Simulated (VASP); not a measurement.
# AlNi: convergence with the k-mesh and precision settings

A convergence test on AlNi: the k-mesh and precision settings. The atoms are off their equilibrium sites, so that forces can be compared too. The series runs use PBE. The k-mesh tried: 2 2 2; 3 3 3; 4 4 4; 5 5 5; 7 7 7; 9 9 9; 11 11 11; 14 14 14. The precision settings tried: PREC = Low; PREC = Medium; PREC = Normal; PREC = Single; PREC = Accurate; LREAL = Auto; ADDGRID = .TRUE.; LASPH = .TRUE.. The atoms of the start are displaced at random from the sites of a Pm-3m cell.

Program: VASP 6.6.1. Level of theory: PBE, spin-polarised from a ferromagnetic start (one magnetic atom a cell); plane waves and PAW (Al, Ni). Results are calculated unless marked as measured.

The database entry behind the starting cell differs from later determinations by our own check (about 0.2 % short), so it need not match the best structure at ambient conditions.

### 1. The starting structure

It takes space group Pm (No. 6, monoclinic). That holds within 0.01 Å; VASP, at its tighter tolerance, finds 1 operation. Conventional cell: a = 2.881 Å, b = 2.881 Å, c = 2.881 Å, α = 90.00°, β = 90.00°, γ = 90.00°. Al has 8 Ni at 2.42 to 2.57 Å nearest. Nearest to Ni lie 8 Al at 2.42 to 2.57 Å. Farther neighbours are not listed. That group holds within 0.01 Å; judged at 0.001 Å it is P1 (No. 1).

### 2. K-mesh: 2 2 2

The sum over the zone converges with the mesh, fast for insulators and slowly for metals. PBE, the usual starting point, adds the gradient of the density.

The input, INCAR:

```
SYSTEM = AlNi
PREC = Accurate
ENCUT = 400
EDIFF = 1E-06
NELM = 100
ISMEAR = -1
SIGMA = 0.05
LREAL = .FALSE.
ALGO = Normal
GGA = PE
NBANDS = 13
ISPIN = 2
MAGMOM = 0 1
LMAXMIX = 4
LORBIT = 11
LWAVE = .FALSE.
LCHARG = .FALSE.
NCORE = 2
ISIF = 2
```

The input, POSCAR:

```
AlNi
1.0
    2.8810000000      0.0000000000      0.0000000000
    0.0000000000      2.8810000000      0.0000000000
    0.0000000000      0.0000000000      2.8810000000
Al Ni
1 1
Direct
   -0.0010260000     -0.0254770000     -0.0018470000
    0.5060500000      0.5109750000      0.4977140000
```

The input, KPOINTS:

```
Automatic mesh
0
Gamma
2 2 2
0 0 0
```

The projector-augmented-wave data sets are Al and Ni (PBE family, release 64).

Started as:

```
mpirun -np 2 vasp_std
```

Log:

```text
[banner, memory and clock lines left out]
running    2 mpi-ranks, on    1 nodes
 distrk:  each k-point on    2 cores,    1 groups
 distr:  one band on    2 cores,    1 groups

 POSCAR found type information on POSCAR AlNi
 POSCAR found :  2 types and       2 ions
 LDA part: xc-table for (Slater+PW92), standard interpolation
 POSCAR, INCAR and KPOINTS ok, starting setup
 FFT: planning ... GRIDC
 FFT: planning ... GRID_SOFT
 FFT: planning ... GRID
 WAVECAR not read
 entering main loop
       N       E                     dE             d eps       ncg     rms          rms(c)
DAV:   1     0.313146206064E+02    0.31315E+02   -0.47782E+03   440   0.879E+02
DAV:   2    -0.102976351403E+02   -0.41612E+02   -0.36297E+02   421   0.158E+02
DAV:   3    -0.115734614323E+02   -0.12758E+01   -0.12662E+01   589   0.326E+01
DAV:   4    -0.115872836178E+02   -0.13822E-01   -0.13817E-01   502   0.303E+00
DAV:   5    -0.115876878546E+02   -0.40424E-03   -0.40422E-03   524   0.528E-01    0.107E+01
DAV:   6    -0.115267963733E+02    0.60891E-01   -0.14612E+01   476   0.625E+01    0.799E+00
DAV:   7    -0.105668196816E+02    0.95998E+00   -0.41617E+00   436   0.321E+01    0.159E+00
DAV:   8    -0.105488959534E+02    0.17924E-01   -0.42045E-02   514   0.165E+00    0.807E-01
DAV:   9    -0.105430021473E+02    0.58938E-02   -0.52404E-03   588   0.818E-01    0.281E-01
DAV:  10    -0.105425785239E+02    0.42362E-03   -0.59902E-04   611   0.282E-01    0.100E-01
DAV:  11    -0.105425735242E+02    0.49997E-05   -0.22046E-05   509   0.405E-02    0.577E-02
DAV:  12    -0.105425698295E+02    0.36948E-05   -0.10262E-05   511   0.432E-02    0.141E-02
DAV:  13    -0.105425698563E+02   -0.26866E-07   -0.87566E-07   353   0.117E-02
   1 F= -.10542570E+02 E0= -.10536267E+02  d E =-.126052E-01  mag=     0.2491
```

The job ended after 1.8 s (2 MPI ranks of Intel Xeon 6975P-C (Granite Rapids), shared host; peak memory 0.2 GiB).

Lines that name or quote the potential files are left out of all logs, and their timing lines are given in words.

Parts of OUTCAR (step 2):

```text
ion  position               nearest neighbor table
   1  0.999  0.975  0.998-   2 2.42   2 2.42   2 2.45   2 2.45   2 2.54   2 2.55   2 2.57   2 2.57

  LATTYP: Found a simple cubic cell.
 ALAT       =     2.8810000000

 Subroutine GETGRP returns: Found  1 space group operations
 (whereof  1 operations were pure point group operations)

The static configuration has the point symmetry C_1 .

 Found      8 irreducible k-points:

   k-points           NKPTS =      8   k-points in BZ     NKDIM =      8   number of bands    NBANDS=     13

   dimension x,y,z NGX =    20 NGY =   20 NGZ =   20
   dimension x,y,z NGXF=    40 NGYF=   40 NGZF=   40

   ENCUT  =  400.0 eV  29.40 Ry    5.42 a.u.   4.70  4.70  4.70*2*pi/ulx,y,z

   NELECT =      13.0000    total number of electrons

 k-points in reciprocal lattice and weights: Automatic mesh
   0.00000000  0.00000000  0.00000000       0.125
   0.50000000  0.00000000  0.00000000       0.125
   0.00000000  0.50000000  0.00000000       0.125
   0.00000000  0.00000000  0.50000000       0.125
   0.50000000  0.50000000  0.00000000       0.125
   0.00000000  0.50000000  0.50000000       0.125
   0.50000000  0.00000000  0.50000000       0.125
   0.50000000  0.50000000  0.50000000       0.125

 average (electrostatic) potential at core
       1 -69.8612       2 -81.6058

 E-fermi :   9.4418

 spin component 1
 k-point     1 :       0.0000    0.0000    0.0000
  band No.  band energies     occupation
    ...
      2       6.5618      1.00000
      3       6.5627      1.00000
      4       8.2948      1.00000
      5       8.3022      1.00000
      6       8.3034      1.00000
      7      15.5459      0.00000
      8      15.5485      0.00000
      9      15.5585      0.00000
     10      18.1364      0.00000
     11      18.1386      0.00000
    ...

 k-point     2 :       0.5000    0.0000    0.0000
  band No.  band energies     occupation
    ...
      3       7.0107      1.00000
      4       7.6080      1.00000
      5       7.6216      1.00000
      6       8.3866      1.00000
      7       9.1120      0.99864
      8      18.3665      0.00000
      9      20.0364      0.00000
     10      20.0824      0.00000
     11      20.8762      0.00000
     12      20.9605      0.00000
    ...

 k-point     3 :       0.0000    0.5000    0.0000
  band No.  band energies     occupation
    ...
      3       7.0103      1.00000
      4       7.6193      1.00000
      5       7.6198      1.00000
      6       8.3822      1.00000
      7       9.1151      0.99855
      8      18.3767      0.00000
      9      19.9782      0.00000
     10      19.9797      0.00000
     11      21.0006      0.00000
     12      21.0036      0.00000
    ...

 k-point     4 :       0.0000    0.0000    0.5000
  band No.  band energies     occupation
    ...
      3       7.0107      1.00000
      4       7.6079      1.00000
      5       7.6213      1.00000
      6       8.3867      1.00000
      7       9.1119      0.99864
      8      18.3662      0.00000
      9      20.0403      0.00000
     10      20.0851      0.00000
     11      20.8736      0.00000
     12      20.9560      0.00000
    ...

 k-point     5 :       0.5000    0.5000    0.0000
  band No.  band energies     occupation
    ...
      3       7.1517      1.00000
      4       7.2088      1.00000
      5       7.7713      1.00000
      6       7.7830      1.00000
      7       8.7167      1.00000
      8      11.3626      0.00000
      9      12.4156      0.00000
     10      22.4030      0.00000
     11      25.1045      0.00000
     12      25.1703      0.00000
    ...

 k-point     6 :       0.0000    0.5000    0.5000
  band No.  band energies     occupation
    ...
      3       7.1501      1.00000
      4       7.2056      1.00000
      5       7.7738      1.00000
      6       7.7844      1.00000
      7       8.7169      1.00000
      8      11.3620      0.00000
      9      12.4158      0.00000
     10      22.4040      0.00000
     11      25.0730      0.00000
     12      25.1204      0.00000
    ...

  Total        0.8738735      0.7214233      0.8807687      0.0430607     -0.0026962     -0.0006132
  in kB       58.5503362     48.3360305     59.0123192      2.8851037     -0.1806500     -0.0410848
  external PRESSURE =      55.2995619 kB  Pullay stress =       0.0000000 kB

  energy-cutoff  :      400.00
  volume of cell :       23.91
      direct lattice vectors                 reciprocal lattice vectors
     2.881000000  0.000000000  0.000000000     0.347101701  0.000000000  0.000000000
     0.000000000  2.881000000  0.000000000     0.000000000  0.347101701  0.000000000
     0.000000000  0.000000000  2.881000000     0.000000000  0.000000000  0.347101701

 POSITION                                       TOTAL-FORCE (eV/Angst)
 -----------------------------------------------------------------------------------
      2.87804      2.80760      2.87568         0.157177      0.786873     -0.009687
      1.45793      1.47212      1.43391        -0.157177     -0.786873      0.009687
 -----------------------------------------------------------------------------------
    total drift:                                0.000099      0.000137     -0.000148

  FREE ENERGIE OF THE ION-ELECTRON SYSTEM (eV)
  ---------------------------------------------------
  free  energy   TOTEN  =       -10.5425698563 eV

  energy  without entropy=      -10.5299646289  energy(sigma->0) =      -10.53626724

 total charge
# of ion       s       p       d       tot
------------------------------------------
    1        0.376   0.458   0.000   0.834
    2        0.435   0.541   8.461   9.437
--------------------------------------------------
tot          0.811   1.000   8.461  10.272

 magnetization (x)
# of ion       s       p       d       tot
------------------------------------------
    1       -0.002   0.002   0.000   0.000
    2        0.008   0.001   0.246   0.255
--------------------------------------------------
tot          0.006   0.003   0.246   0.255

[... 6 further parts left out ...]
```

The cell holds one magnetic atom, so no antiferromagnetic order fits into it. LASPH is off, so gradient terms of the non-spherical density inside the spheres are left out; for open d or f shells this can shift gaps and moments.

This step gave:

| Quantity | Value |
| --- | --- |
| SCF cycles | 13 |
| electrons | 13 |
| bands | 13 |
| irreducible k-points | 8 |
| symmetry operations | 1 |
| free energy (TOTEN) | -10.54 eV |
| energy at zero smearing | -10.54 eV |
| Fermi energy | 9.442 eV |
| pressure | 5.530 GPa |
| moment of the cell, from the last line of the log | 0.2491 μB |
| metallic | yes |

Spin moment in the PAW sphere by atom:

| atom | spin moment in the PAW sphere (μB) |
| --- | --- |
| Al1 | 0.000 |
| Ni2 | 0.255 |

The series starts at -5.2681 eV an atom and 5.53 GPa, after 13 cycles in 1.8 s.

### 3. K-mesh: 3 3 3

Changes to INCAR since step 2:

```diff
@@ -17,3 +17,3 @@
 LCHARG = .FALSE.
-NCORE = 2
+KPAR = 2
 ISIF = 2
```

POSCAR is that of step 2.

The input, KPOINTS:

```
Automatic mesh
0
Gamma
3 3 3
0 0 0
```

Started as:

```
mpirun -np 2 vasp_std
```

Log:

```text
[banner, memory and clock lines left out]
running    2 mpi-ranks, on    1 nodes
[...]
LDA part: xc-table for (Slater+PW92), standard interpolation
 POSCAR, INCAR and KPOINTS ok, starting setup
[...]
entering main loop
       N       E                     dE             d eps       ncg     rms          rms(c)
DAV:   1     0.326759681269E+02    0.32676E+02   -0.48254E+03   765   0.883E+02
DAV:   2    -0.106763136185E+02   -0.43352E+02   -0.39670E+02   738   0.164E+02
DAV:   3    -0.118865829363E+02   -0.12103E+01   -0.12007E+01   903   0.318E+01
DAV:   4    -0.119030666737E+02   -0.16484E-01   -0.16479E-01   793   0.341E+00
[...]
DAV:  12    -0.103491790231E+02    0.18911E-05   -0.51591E-05   908   0.932E-02    0.291E-02
DAV:  13    -0.103491764657E+02    0.25574E-05   -0.38172E-06   831   0.229E-02    0.983E-03
DAV:  14    -0.103491763420E+02    0.12374E-06   -0.10863E-06   539   0.135E-02
   1 F= -.10349176E+02 E0= -.10338743E+02  d E =-.208658E-01  mag=     0.3230
```

Run time: 2.2 s. Hardware: 2 MPI ranks; peak memory 0.24 GiB; 3.4 s of CPU time.

From OUTCAR (step 3):

```text
  Total        0.5064394      0.4060525      0.5109362      0.0441417     -0.0027565     -0.0006261
  in kB       33.9319091     27.2058934     34.2331998      2.9575322     -0.1846886     -0.0419504
  external PRESSURE =      31.7903341 kB  Pullay stress =       0.0000000 kB

 POSITION                                       TOTAL-FORCE (eV/Angst)
 -----------------------------------------------------------------------------------
      2.87804      2.80760      2.87568         0.133419      0.664679     -0.008218
      1.45793      1.47212      1.43391        -0.133419     -0.664679      0.008218
 -----------------------------------------------------------------------------------
    total drift:                                0.000054     -0.000065     -0.000136

  FREE ENERGIE OF THE ION-ELECTRON SYSTEM (eV)
  ---------------------------------------------------
  free  energy   TOTEN  =       -10.3491763420 eV

  energy  without entropy=      -10.3283104986  energy(sigma->0) =      -10.33874342

 magnetization (x)
# of ion       s       p       d       tot
------------------------------------------
    1        0.001   0.026   0.000   0.027
    2        0.001   0.027   0.210   0.237
--------------------------------------------------
tot          0.002   0.053   0.210   0.264

[... 1 part as in an earlier step ...]

[... 2 further parts left out ...]
[key lines of the parts left out:]
E-fermi :   9.9678
```

Against the run before the energy moves by +98.76 meV an atom and the pressure by -2.35 GPa, after 14 cycles in 2.2 s.

### 4. K-mesh: 4 4 4

INCAR is that of step 3.

POSCAR is that of step 3.

The input, KPOINTS:

```
Automatic mesh
0
Gamma
4 4 4
0 0 0
```

Started as:

```
mpirun -np 2 vasp_std
```

Log:

```text
[... set-up lines as in an earlier step ...]
 entering main loop
       N       E                     dE             d eps       ncg     rms          rms(c)
DAV:   1     0.331614352288E+02    0.33161E+02   -0.47213E+03  1973   0.876E+02
DAV:   2    -0.106218400946E+02   -0.43783E+02   -0.39753E+02  2027   0.163E+02
DAV:   3    -0.118241189998E+02   -0.12023E+01   -0.11947E+01  2250   0.312E+01
DAV:   4    -0.118395266619E+02   -0.15408E-01   -0.15404E-01  2191   0.334E+00
[...]
DAV:  12    -0.105487330974E+02    0.33571E-05   -0.13326E-05  2431   0.384E-02    0.251E-02
DAV:  13    -0.105487302246E+02    0.28727E-05   -0.12007E-05  2237   0.468E-02    0.566E-03
DAV:  14    -0.105487300986E+02    0.12605E-06   -0.26739E-07  1226   0.534E-03
   1 F= -.10548730E+02 E0= -.10543110E+02  d E =-.112408E-01  mag=     0.0001
```

Run time: 3.8 s. Hardware: 2 MPI ranks; peak memory 0.24 GiB; 6.4 s of CPU time.

Parts of OUTCAR (step 4):

```text
  Total        0.2754125      0.1859770      0.2794763      0.0477445     -0.0029820     -0.0006651
  in kB       18.4528940     12.4606300     18.7251687      3.1989277     -0.1997958     -0.0445629
  external PRESSURE =      16.5462309 kB  Pullay stress =       0.0000000 kB

 POSITION                                       TOTAL-FORCE (eV/Angst)
 -----------------------------------------------------------------------------------
      2.87804      2.80760      2.87568         0.123691      0.612485     -0.007617
      1.45793      1.47212      1.43391        -0.123691     -0.612485      0.007617
 -----------------------------------------------------------------------------------
    total drift:                                0.000050     -0.000031     -0.000136

  FREE ENERGIE OF THE ION-ELECTRON SYSTEM (eV)
  ---------------------------------------------------
  free  energy   TOTEN  =       -10.5487300986 eV

  energy  without entropy=      -10.5374892849  energy(sigma->0) =      -10.54310969

 magnetization (x)
# of ion       s       p       d       tot
------------------------------------------
    1       -0.000  -0.000   0.000  -0.000
    2       -0.000  -0.000   0.000  -0.000
--------------------------------------------------
tot         -0.000  -0.000   0.000  -0.000

[... 1 part as in an earlier step ...]

[... 2 further parts left out ...]
[key lines of the parts left out:]
E-fermi :   9.7577
```

The moments of the start collapse, so the state is non-magnetic; other starts or orders were not tried.

Against the run before the energy moves by -102.18 meV an atom and the pressure by -1.52 GPa, after 14 cycles in 3.8 s.

### 5. K-mesh: 5 5 5

INCAR is that of step 4.

POSCAR is that of step 4.

The input, KPOINTS:

```
Automatic mesh
0
Gamma
5 5 5
0 0 0
```

Started as:

```
mpirun -np 2 vasp_std
```

Log:

```text
[... set-up lines as in an earlier step ...]
 entering main loop
       N       E                     dE             d eps       ncg     rms          rms(c)
DAV:   1     0.333894479005E+02    0.33389E+02   -0.47415E+03  3401   0.884E+02
DAV:   2    -0.106406877218E+02   -0.44030E+02   -0.39764E+02  3426   0.163E+02
DAV:   3    -0.118951661689E+02   -0.12545E+01   -0.12460E+01  4056   0.320E+01
DAV:   4    -0.119120289761E+02   -0.16863E-01   -0.16859E-01  3756   0.346E+00
[...]
DAV:  17    -0.104686173426E+02   -0.56109E-05   -0.80847E-05  4026   0.107E-01    0.704E-03
DAV:  18    -0.104686206759E+02   -0.33334E-05   -0.26137E-06  2449   0.182E-02    0.258E-03
DAV:  19    -0.104686210731E+02   -0.39719E-06   -0.72218E-07  1888   0.879E-03
   1 F= -.10468621E+02 E0= -.10459475E+02  d E =-.182917E-01  mag=    -0.0002
```

Wall time 7.4 s (2 MPI ranks); peak memory 0.26 GiB.

From OUTCAR (step 5):

```text
  Total        0.5206223      0.4238451      0.5249731      0.0462974     -0.0028897     -0.0006500
  in kB       34.8821755     28.3980157     35.1736821      3.1019716     -0.1936111     -0.0435502
  external PRESSURE =      32.8179578 kB  Pullay stress =       0.0000000 kB

 POSITION                                       TOTAL-FORCE (eV/Angst)
 -----------------------------------------------------------------------------------
      2.87804      2.80760      2.87568         0.126417      0.629002     -0.007783
      1.45793      1.47212      1.43391        -0.126417     -0.629002      0.007783
 -----------------------------------------------------------------------------------
    total drift:                                0.000062     -0.000007     -0.000140

  FREE ENERGIE OF THE ION-ELECTRON SYSTEM (eV)
  ---------------------------------------------------
  free  energy   TOTEN  =       -10.4686210731 eV

  energy  without entropy=      -10.4503294216  energy(sigma->0) =      -10.45947525

 magnetization (x)
# of ion       s       p       d       tot
------------------------------------------
    1        0.000   0.000   0.000   0.000
    2        0.000   0.000   0.000   0.000
--------------------------------------------------
tot          0.000   0.000   0.000   0.000

[... 1 part as in an earlier step ...]

[... 2 further parts left out ...]
[key lines of the parts left out:]
E-fermi :   9.9046
```

Against the run before the energy moves by +41.82 meV an atom and the pressure by +1.63 GPa, after 19 cycles in 7.4 s.

### 6. K-mesh: 7 7 7

INCAR is that of step 5.

POSCAR is that of step 5.

The input, KPOINTS:

```
Automatic mesh
0
Gamma
7 7 7
0 0 0
```

Started as:

```
mpirun -np 2 vasp_std
```

Log:

```text
[... set-up lines as in an earlier step ...]
 entering main loop
       N       E                     dE             d eps       ncg     rms          rms(c)
DAV:   1     0.347150074390E+02    0.34715E+02   -0.48224E+03  9216   0.889E+02
DAV:   2    -0.105716426712E+02   -0.45287E+02   -0.41022E+02  9414   0.165E+02
DAV:   3    -0.118662007310E+02   -0.12946E+01   -0.12853E+01 10962   0.327E+01
DAV:   4    -0.118833177187E+02   -0.17117E-01   -0.17113E-01 10162   0.348E+00
[...]
DAV:  12    -0.105202194540E+02   -0.39428E-04   -0.12356E-04 11054   0.122E-01    0.383E-02
DAV:  13    -0.105202146295E+02    0.48245E-05   -0.15324E-05 11289   0.563E-02    0.109E-02
DAV:  14    -0.105202146147E+02    0.14842E-07   -0.11778E-06  5247   0.127E-02
   1 F= -.10520215E+02 E0= -.10517179E+02  d E =-.607197E-02  mag=    -0.0001
```

Elapsed: 13 s, on 2 MPI ranks; peak memory 0.33 GiB; 25 s of CPU time.

OUTCAR, selected parts (step 6):

```text
  Total        0.3984943      0.3173908      0.4022330      0.0477962     -0.0029840     -0.0006697
  in kB       26.6994876     21.2654778     26.9499806      3.2023906     -0.1999274     -0.0448713
  external PRESSURE =      24.9716487 kB  Pullay stress =       0.0000000 kB

 POSITION                                       TOTAL-FORCE (eV/Angst)
 -----------------------------------------------------------------------------------
      2.87804      2.80760      2.87568         0.126192      0.628470     -0.007769
      1.45793      1.47212      1.43391        -0.126192     -0.628470      0.007769
 -----------------------------------------------------------------------------------
    total drift:                                0.000048     -0.000082     -0.000138

  FREE ENERGIE OF THE ION-ELECTRON SYSTEM (eV)
  ---------------------------------------------------
  free  energy   TOTEN  =       -10.5202146147 eV

  energy  without entropy=      -10.5141426464  energy(sigma->0) =      -10.51717863

 magnetization (x)
# of ion       s       p       d       tot
------------------------------------------
    1        0.000  -0.000   0.000  -0.000
    2       -0.000  -0.000   0.000   0.000
--------------------------------------------------
tot          0.000  -0.000   0.000   0.000

[... 1 part as in an earlier step ...]

[... 2 further parts left out ...]
[key lines of the parts left out:]
E-fermi :  10.1827
```

Against the run before the energy moves by -28.85 meV an atom and the pressure by -0.78 GPa, after 14 cycles in 13 s.

(Part 1 of 3 ends here.)

[Lines on the potential files, build, host, timing and source positions are cut from VASP's logs without a mark.]

[Logs are printed without paths, hosts, clocks, repeated set-up lines and the standing remarks that a program may print on its own settings, such as how far it seeks lower states.]

[Hosts, paths, dates, database ids (printed as entryN), source tags and the programs' standing remarks are cut or masked in the printed files.]

[A measured line is paired with the nearest computed mode of its activity, which favours agreement.]

[In band tables of VASP the shares of atoms and orbitals are scaled to a sum of 1 inside the atoms' spheres.]
